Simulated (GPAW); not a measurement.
# TePd (F-43m) in GPAW: convergence with grid spacing (A)

Aim: find how far grid spacing (A) must go before the results for TePd settle, at PBE. This setting moves, with any that are tied to it; all else stays.

All numbers are computed with GPAW 26.7.0; they aren't measurements. Logs are shortened: lines on timing, memory, paths and dates and some standing lists are left out, and cuts for length are marked. The log counts tension as positive stress, the text compression.

**1. The structure**

It takes space group F-43m (No. 216, cubic). Conventional cell: a = 6.621 Å, b = 6.621 Å, c = 6.621 Å, α = 90.00°, β = 90.00°, γ = 90.00°. Around Pd (site symmetry -43m) lie 4 Te at 2.87 Å. Around Te (site symmetry -43m) lie 4 Pd at 2.87 Å.

Measurements of this composition are mostly on another form, of space group No. 194.

**2. With grid spacing (A) 0.26**

File run.py:

```python
from ase import Atoms
from ase.dft.bandgap import bandgap
from ase.io import write
from gpaw import GPAW

atoms = Atoms(['Pd', 'Te'],
              cell=[[0.0, 3.31059896, 3.31059896],
                    [3.31059896, 0.0, 3.31059896],
                    [3.31059896, 3.31059896, 0.0]],
              scaled_positions=[[0.0, 0.0, 0.0],
                                [0.25, 0.25, 0.25]],
              pbc=True)

calc = GPAW(mode='fd',
            h=0.26,
            xc='PBE',
            kpts={'size': (7, 7, 7), 'gamma': True},
            occupations={'name': 'fermi-dirac', 'width': 0.05},
            nbands=22,
            convergence={'density': 1e-05, 'energy': 1e-05},
            maxiter=100,
            txt='gpaw.txt')
atoms.calc = calc
energy = atoms.get_potential_energy()
forces = atoms.get_forces()
calc.write('gs.gpw')
write('result.traj', atoms)
print(f'Energy: {energy:.6f} eV')
print('Forces (eV/A):')
print(forces.round(4))
print('Fermi level:', round(calc.get_fermi_level(), 4), 'eV')
print(f'Gap: {bandgap(calc)[0]:.4f} eV, direct: {bandgap(calc, direct=True)[0]:.4f} eV')
```

Potentials or basis: GPAW PAW data sets (gpaw-data 1.2.1), fd.

The run is started by

```
$ OMP_NUM_THREADS=1 python run.py
```

Run time: 23 s. Hardware: 1 thread of Arm Neoverse V1, shared host; peak memory 0.17 GiB.

Results:

```yaml
Free_energy: -6.9678 eV
Band_gap_on_the_k_mesh: none (metal or under the smearing width)
```

**3. With grid spacing (A) 0.23**

run.py: that of step 2 with these lines changed.

```diff
@@ -14,3 +14,3 @@
 calc = GPAW(mode='fd',
-            h=0.26,
+            h=0.23,
             xc='PBE',
```

Potentials or basis: GPAW PAW data sets (gpaw-data 1.2.1), fd.

The run is started by

```
$ OMP_NUM_THREADS=1 python run.py
```

Run time: 24 s. Hardware: 1 thread of Arm Neoverse V1, shared host; peak memory 0.17 GiB.

What came out:

```yaml
Free_energy: -6.9678 eV
Band_gap_on_the_k_mesh: none (metal or under the smearing width)
```

**4. With grid spacing (A) 0.2**

run.py: that of step 3 with these lines changed.

```diff
@@ -14,3 +14,3 @@
 calc = GPAW(mode='fd',
-            h=0.23,
+            h=0.2,
             xc='PBE',
```

The run is started by

```
$ OMP_NUM_THREADS=1 python run.py
```

It took 40 s on 1 thread of Arm Neoverse V1, shared host; peak memory 0.23 GiB.

The run converged. Its results:

```yaml
Free_energy: -6.8204 eV
Band_gap_on_the_k_mesh: none (metal or under the smearing width)
```

**5. With grid spacing (A) 0.18**

run.py: that of step 4 with these lines changed.

```diff
@@ -14,3 +14,3 @@
 calc = GPAW(mode='fd',
-            h=0.2,
+            h=0.18,
             xc='PBE',
```

The run is started by

```
$ OMP_NUM_THREADS=1 python run.py
```

Run time: 40 s. Hardware: 1 thread of Arm Neoverse V1, shared host; peak memory 0.23 GiB.

It converged, with:

```yaml
Free_energy: -6.8204 eV
Band_gap_on_the_k_mesh: none (metal or under the smearing width)
```

**6. With grid spacing (A) 0.16**

run.py: that of step 5 with these lines changed.

```diff
@@ -14,3 +14,3 @@
 calc = GPAW(mode='fd',
-            h=0.18,
+            h=0.16,
             xc='PBE',
```

Potentials or basis: GPAW PAW data sets (gpaw-data 1.2.1), fd.

The run is started by

```
$ OMP_NUM_THREADS=1 python run.py
```

It took 66 s on 1 thread of Arm Neoverse V1, shared host; peak memory 0.32 GiB.

It converged, with:

```yaml
Free_energy: -6.7790 eV
Band_gap_on_the_k_mesh: none (metal or under the smearing width)
```

**7. With grid spacing (A) 0.14**

run.py: that of step 6 with these lines changed.

```diff
@@ -14,3 +14,3 @@
 calc = GPAW(mode='fd',
-            h=0.16,
+            h=0.14,
             xc='PBE',
```

The run is started by

```
$ OMP_NUM_THREADS=1 python run.py
```

Wall time 1.8 min (1 thread of Arm Neoverse V1, shared host); peak memory 0.45 GiB.

Results (log left out):

```
Free energy            : -6.7633 eV
Band gap on the k mesh : none (metal or under the smearing width)
```

**8. With grid spacing (A) 0.12**

run.py: that of step 7 with these lines changed.

```diff
@@ -14,3 +14,3 @@
 calc = GPAW(mode='fd',
-            h=0.14,
+            h=0.12,
             xc='PBE',
```

Potentials or basis: GPAW PAW data sets (gpaw-data 1.2.1), fd.

The run is started by

```
$ OMP_NUM_THREADS=1 python run.py
```

gpaw.txt:

```text
__  _  _
 | _ |_)|_||  |
 |__||  | ||/\| - 26.7.0

Input parameters:
  mode=FD(),
  convergence={'density': 1e-05, 'energy': 1e-05},
  h=0.12,
  kpts=MonkhorstPack(size=(7, 7, 7), gamma=True),
  maxiter=100,
  nbands=22,
  occupations=Occupations(name='fermi-dirac', width=0.05),
  xc=XC(name='PBE')

Diagonalizing LCAO Hamiltonian
Converting LCAO to fd mode

            Te

       Pd

Atoms  # Å, Bohr magnetons
|   | symbol |        x |        y |        z |    initial magnetic moments |
|---|--------|----------|----------|----------|-----------------------------|
| 0 |     Pd | 0.000000 | 0.000000 | 0.000000 | ( 0.0000,  0.0000,  0.0000) |
| 1 |     Te | 1.655299 | 1.655299 | 1.655299 | ( 0.0000,  0.0000,  0.0000) |

Unit cell  # Å
| periodic |        x |        y |        z |  lengths |    angles |
|----------|----------|----------|----------|----------|-----------|
|      yes | 0.000000 | 3.310599 | 3.310599 | 4.681894 | 60.000000 |
|      yes | 3.310599 | 0.000000 | 3.310599 | 4.681894 | 60.000000 |
|      yes | 3.310599 | 3.310599 | 0.000000 | 4.681894 | 60.000000 |

Number of symmetries: 24
Symmetry operations  # r_c * U_cc + t_c -> r_c
|    | kind |            matrix            |
|----|------|------------------------------|
|  0 |  E   |  1, 0, 0,  0, 1, 0,  0, 0, 1 |
|  1 |  σ   |  1, 0, 0,  0, 0, 1,  0, 1, 0 |
|  2 |  σ   |  1, 0,-1,  0, 1,-1,  0, 0,-1 |
|  3 |  C3  |  1, 0,-1,  0, 0,-1,  0, 1,-1 |
|  4 |  C3  |  1,-1, 0,  0,-1, 1,  0,-1, 0 |
|  5 |  σ   |  1,-1, 0,  0,-1, 0,  0,-1, 1 |
|  6 |  σ   |  0, 1, 0,  1, 0, 0,  0, 0, 1 |
|  7 |  C3  |  0, 1, 0,  0, 0, 1,  1, 0, 0 |
|  8 |  C2  |  0, 1,-1,  1, 0,-1,  0, 0,-1 |
|  9 |  S4  |  0, 1,-1,  0, 0,-1,  1, 0,-1 |
| 10 |  C3  |  0, 0, 1,  1, 0, 0,  0, 1, 0 |
| 11 |  σ   |  0, 0, 1,  0, 1, 0,  1, 0, 0 |
| 12 |  S4  |  0, 0,-1,  1, 0,-1,  0, 1,-1 |
| 13 |  C3  |  0, 0,-1,  0, 1,-1,  1, 0,-1 |
| 14 |  S4  |  0,-1, 1,  1,-1, 0,  0,-1, 0 |
| 15 |  C2  |  0,-1, 1,  0,-1, 0,  1,-1, 0 |
| 16 |  C3  |  0,-1, 0,  1,-1, 0,  0,-1, 1 |
| 17 |  S4  |  0,-1, 0,  0,-1, 1,  1,-1, 0 |
| 18 |  S4  | -1, 1, 0, -1, 0, 1, -1, 0, 0 |
| 19 |  C3  | -1, 1, 0, -1, 0, 0, -1, 0, 1 |
| 20 |  C3  | -1, 0, 1, -1, 1, 0, -1, 0, 0 |
| 21 |  S4  | -1, 0, 1, -1, 0, 0, -1, 1, 0 |
| 22 |  σ   | -1, 0, 0, -1, 1, 0, -1, 0, 1 |
| 23 |  C2  | -1, 0, 0, -1, 0, 1, -1, 1, 0 |

BZ-sampling:
  Number of BZ points: 343
  Number of IBZ points: 20

  Monkhorst-Pack size: [7, 7, 7]
  Monkhorst-Pack shift: [0, 0, 0]

K-points  # in reciprocal-cell coordinates
|     |                                coordinates |     weight |
|-----|--------------------------------------------|------------|
|   0 | (  0.00000000,   0.00000000,   0.00000000) | 0.00291545 |
|   1 | (  0.14285714,   0.14285714,   0.00000000) | 0.01749271 |
|   2 | (  0.14285714,   0.14285714,   0.14285714) | 0.02332362 |
|   3 | (  0.28571429,   0.14285714,   0.14285714) | 0.03498542 |
|   4 | (  0.28571429,   0.28571429,   0.00000000) | 0.01749271 |
|   5 | (  0.28571429,   0.28571429,   0.14285714) | 0.06997085 |
|   6 | (  0.28571429,   0.28571429,   0.28571429) | 0.02332362 |
|   7 | (  0.42857143,  -0.28571429,  -0.28571429) | 0.03498542 |
|   8 | (  0.42857143,   0.28571429,  -0.42857143) | 0.13994169 |
|   9 | (  0.42857143,   0.28571429,  -0.28571429) | 0.06997085 |
| ... |                                            |            |
|  19 | (  0.42857143,   0.42857143,   0.42857143) | 0.02332362 |

Uniform wave function grid shape: (np.int64(32), np.int64(32), np.int64(32))
Spin-components: 1 (collinear spins)
Bands:           22
Projectors:      11
Spin-degeneracy: 2
Datatype:        complex128

Parallelization:
  kpt:    1
  domain: 1
  band:   1

Density:
  Valence electrons: 22.0
  Components: 1
  Grid points: [32 32 32]
  Charge: 0.0  # |e|

Potential:
  Grid points: [32 32 32]

species:
  Pd:
    name:    Palladium
    Z:       46.0
    valence: 16
    core:    30
    charge:  0.0  # [|e|]
    compensation charges:
      type: gauss
      rc: 0.38  # [Å]
      lmax: 2
    cutoffs:
      filter: 2.38  # [Å]
      core: 2.28  # [Å]
    projectors
    | kind |    occ | energy [eV] | rcut [Å] |
    |------|--------|-------------|----------|
    |   5s |  0.000 |      -3.315 |    1.228 |
    |   4p |  6.000 |     -51.209 |    1.360 |
    |   5p |  0.000 |      -0.314 |    1.360 |
    |   4d | 10.000 |      -4.047 |    1.228 |
    |    s |        |      23.896 |    1.228 |
    |    d |        |      23.165 |    1.228 |

    Using partial waves for Pd as LCAO basis

  Te:
    name:    Tellurium
    Z:       52.0
    valence: 6
    core:    46
    charge:  0.0  # [|e|]
    compensation charges:
      type: gauss
      rc: 0.36  # [Å]
      lmax: 2
    cutoffs:
      filter: 2.09  # [Å]
      core: 3.17  # [Å]
    projectors
    | kind |    occ | energy [eV] | rcut [Å] |
    |------|--------|-------------|----------|
    |   5s |  2.000 |     -15.089 |    1.180 |
    |   5p |  4.000 |      -5.955 |    1.196 |
    |    s |        |      12.123 |    1.180 |
    |    p |        |      21.256 |    1.196 |
    |    d |        |       0.000 |    1.238 |

    Using partial waves for Te as LCAO basis

Reference energy: -322018.174152  # eV

eigensolver:
  PPCG
  Converge bands: occupied
  niter=2

density mixing:
  MSR1-Mixer
  Pratt-step length: 0.05
  Maximum mixing coefficient: 0.75
  Old densities: 10
  SVD Regularization: 0.005
  Good broyden scale: 1.0
  Trust region scale: 1.0
  Backstep threshold: 4.0
  History deletion threshold: 6.0
  Fourier metric: weight=20.0, sigma=0.015

occupation numbers:
  Fermi-Dirac:
    width: 0.0500  # eV

FastPoissonSolver using
    Stencil: 12*3+1=37 point O(h^6) finite-difference Laplacian
    FFT axes: [np.int64(0), np.int64(1), np.int64(2)]
    FST axes: []

xc functional:
  name: PBE with 2 nearest neighbor stencil
interpolation: tri-quintic # 5. degree polynomial

convergence criteria:
- Maximum integral of absolute [dens]ity change: 1e-05 electrons / valence electron
- Maximum [total energy] change in last 3 cyles: 1e-05 eV / valence electron
- Maximum integral of absolute [eigenst]ate change: 4e-08 eV^2 / valence electron
maximum number of iterations: 100

SCF iterations
|iter     | |      energy | eigst |  dens |
|---------|-|-------------|-------|-------|
|iter:   1| |   -8.681774 | +0.70 |       |
|iter:   2| |   -7.792209 | -0.69 | -0.89 |
|iter:   3| |   -6.782747 | -0.52 | -1.01 |
|iter:   4| |   -6.756748 | -1.74 | -1.57 |
|iter:   5| |   -6.746218 | -2.26 | -1.73 |
|iter:   6| |   -6.746101 | -3.18 | -2.46 |
|iter:   7| |   -6.746154c| -3.92 | -3.04 |
|iter:   8| |   -6.746164c| -4.53 | -3.64 |
|iter:   9| |   -6.746166c| -5.03 | -4.21 |
|iter:  10| |   -6.746166c| -5.60 | -4.70 |
|iter:  11| |   -6.746167c| -5.94 | -4.83 |
|iter:  12| |   -6.746167c| -6.44 | -5.56c|
|iter:  13| |   -6.746167c| -6.79 | -5.62c|
|iter:  14| |   -6.746167c| -7.47c| -6.22c|

Converged in 14 steps
Energy contributions relative to reference atoms: (reference = -322018.174152)

Energy contributions:
  Kinetic:         -15.330735
  Coulomb:           7.806520
  Zero:             -0.053419
  External:          0.000000
  Xc:                0.843271
  Entropy:          -0.023606
  Spinorbit:         0.000000
  ----------------------------
  Free energy:      -6.757970
  Extrapolated:     -6.746167

dipole moment: (-24.072137, -24.072137, -24.072137)  # |e|*Ang

Fermi level: 2.566
Eigenvalues  # (at kpt = [0.000, 0.000, 0.000])
| band index |      eig [eV] | occ [0-2] |
|------------|---------------|-----------|
|          0 |       -46.877 |     2.000 |
|          1 |       -46.877 |     2.000 |
|          2 |       -46.877 |     2.000 |
|          3 |        -8.314 |     2.000 |
|          4 |        -0.482 |     2.000 |
|          5 |        -0.482 |     2.000 |
[... 9 lines left out ...]
|         15 |         8.528 |     0.000 |
|         16 |        11.440 |     0.000 |
|        ... |               |           |
|         21 |        13.445 |     0.000 |

No gap
No difference between direct/indirect transitions

Forces  # eV/Ang
|        x |        y |        z |
|----------|----------|----------|
|  0.00000 | -0.00000 |  0.00000 |  # Pd   0
| -0.00000 | -0.00000 | -0.00000 |  # Te   1

# Writing to gs.gpw (mode='')
```

stdout:

```text
Energy: -6.746167 eV
Forces (eV/A):
[[ 0. -0.  0.]
 [-0. -0. -0.]]
Fermi level: 2.5662 eV
Gap: 0.0000 eV, direct: 0.0000 eV
```

Wall time 2.6 min (1 thread of Arm Neoverse V1, shared host); peak memory 0.61 GiB.

What came out:

* Free energy: -6.7580 eV
* Band gap on the k mesh: none (metal or under the smearing width)

**9. Result**

| grid spacing (A) | energy less the tightest run, at zero smearing (meV/atom) | SCF cycles | CPU time (s) | peak memory (GiB) |
| --- | --- | --- | --- | --- |
| 0.26 | -104.89 | 13 | 23 | 0.17 |
| 0.23 | -104.89 | 13 | 24 | 0.17 |
| 0.2 | -31.21 | 13 | 40 | 0.23 |
| 0.18 | -31.21 | 13 | 40 | 0.23 |
| 0.16 | -10.49 | 13 | 66 | 0.32 |
| 0.14 | -2.66 | 14 | 110 | 0.45 |
| 0.12 | 0.00 | 14 | 160 | 0.61 |

Not settled before the last step: the energy (to 1 meV/atom). The tightest run that finished is the yardstick and may itself not be fully converged.

Caveats: the real-space grid adds noise to forces.
